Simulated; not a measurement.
Level of theory: DFT PBE, scalar-relativistic, plane waves, PAW. Settings: cutoff 420 eV, Γ-centred meshes spaced at most about 0.3 Å⁻¹, and about 0.25 Å⁻¹ or finer for metals (2π included), Gaussian smearing. No spin polarisation.

Temperature and zero-point effects are left out.

Two relaxed structures of La₃F:

1. Space group P4/mmm (No. 123), tetragonal, a = 5.744 Å, c = 3.480 Å. La on a site of symmetry mmm has 4 F at 3.36 Å, 6 La at 3.36–3.48 Å and 4 La at 4.06 Å; La on a site of symmetry 4/mmm has 10 La at 3.36–3.48 Å and 4 F at 4.06 Å; around F lie 8 La at 3.36 Å, 2 F at 3.48 Å and 4 La at 4.06 Å.

2. Space group Pm-3m (No. 221), cubic, a = 5.160 Å. La has 2 F at 2.58 Å and 8 La at 3.65 Å; F has 6 La at 2.58 Å.

Question: Which would you expect to be lower, and how large is the difference?

Answer: Cell 2 is lower, by 58 meV/atom. Cell 1 has space group P4/mmm (No. 123), 28.7 Å³/atom and no gap on its mesh; cell 2 has the anti-ReO3 type, space group Pm-3m (No. 221), 34.4 Å³/atom and no gap. Counting La atoms around F (those within 1.25 times the shortest such distance or 1.15 times the sum of covalent radii, 1.27 where that leaves under three; a plus sign parts nearer from farther groups; the shortest distance is added where it exceeds 1.18 times the sum of covalent radii), cell 1 has F 8+4 from 3.4 Å and cell 2 has F 6. The lower one is the more open, so pressure narrows the difference. Both come from invented guesses.

Cells relaxed within their symmetry can be saddle points.
